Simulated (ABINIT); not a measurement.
Runs of ABINIT 10.8.3 (patched build) on NdN. The structure is hexagonal, space group P-6m2 (No. 187). The conventional cell has a = 3.386 Å, b = 3.386 Å, c = 3.305 Å, α = 90.00°, β = 90.00°, γ = 120.00°. Nd (site symmetry -6m2) is surrounded by 6 N at 2.56 Å. N (site symmetry -6m2) has 6 Nd at 2.56 Å as nearest neighbours. The cell comes from a database or a generator and needn't be the stable form of this composition.

```csv
spin,U,fixed moment (μB),"kind of constraint on the moments (constraint_kind; 1 vector, 2 direction, 3 size)",factor on the starting moments,SCF scheme (iscf),gap on the mesh (eV),pressure (GPa),moment (μB)
"collinear, ferromagnetic start, moments held on the sites",Nd f U = 4 eV,-,1,0.9,7,none,-,2.79
collinear,Nd f U = 4 eV,3.0,-,-,-,-,(a),3.00
"collinear, ferromagnetic start",Nd f U = 4 eV,2.0,-,-,-,-,-2.0,2.00
"collinear, ferromagnetic start","Nd f U = 4 eV, J = 0.5 eV",-,-,-,-,none,1.7,3.00
```

Alike in all rows: task single point; level PBE+U; potentials or basis JTH PAW PBE v2.0; cell as given; k mesh 6 × 6 × 6; cutoff (eV) 707; smearing gaussian 0.05 eV.

Task: Estimate the missing entries.

Result: (a) 1.8.

Caveats: the magnetic or orbital state may not be the lowest; spin-orbit coupling is left out, which moves the levels of the heavy elements; the total moment is fixed, so each spin has its own Fermi level (some runs).

A k mesh can miss the band edges, and the runs leave out spin-orbit coupling on Nd.

A gap of «none» marks a metal or a gap under the smearing width.

Time and hardware: 4 timed runs behind this (PBE+U single point; inputs of 2 atoms) needed 85 s to 1.8 min of wall time each, on one thread of Intel Xeon 6975P-C (Granite Rapids). Launch command: `abinit run.abi > log 2>&1`. The hosts were shared with other jobs, which can slow a run.
